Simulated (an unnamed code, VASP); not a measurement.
## One calculation of Si, two programs

```xyz
2
Lattice="-2.0209 2.0209 2.6715 2.0209 -2.0209 2.6715 2.0209 2.0209 -2.6715" Properties=species:S:1:pos:R:3 pbc="T T T"
Si    0.0000    0.0000    3.9411
Si    0.0000    0.0000    1.4018
```

Alike in both runs: task relaxation of cell and atoms; functional PBE; k mesh 6 × 6 × 6; occupations gaussian, width 0.1 eV; no spin polarisation.

|  | VASP | unnamed code |
| --- | --- | --- |
| version | VASP 6.6.1 | unnamed code |
| potentials or method | VASP PAW PBE potentials, release 64 (Si) | scalar-relativistic, plane waves, PAW |
| plane-wave cutoff (eV) | 600 | 420 |
| valence electrons in the cell | 8 | 8 |

```tsv
	VASP	unnamed code	unnamed code less VASP
gap on the k mesh at the Fermi level, each at its own relaxed structure (eV)	none	none	-
relaxed volume (Å³/atom)	16.30	16.31	+0.009
relaxed cell length with the largest relative difference (Å)	3.583	3.590	+0.0074
energy change over the relaxation (meV/atom)	-354	-354	+0.5
```

A gap of «none» marks a metal or a gap that the smearing closes.

Caveats: the k mesh is coarse (spacing up to 0.37 Å⁻¹), so the values aren't converged; the volume moved by over 15 % (VASP).

Run times:

- unnamed code: 9 s of wall time on 1 thread of an Arm Neoverse N1, started by `dft run input.yaml --threads 1 --pin off --max-ram 2560MiB --backend cpu --events-out ev --progress --plain --runs-dir out`.

Each time is that of a single run on a host shared with other jobs, which can slow it. The unnamed code's time covers its whole relaxation, of 6 steps. The unnamed code was a development build.
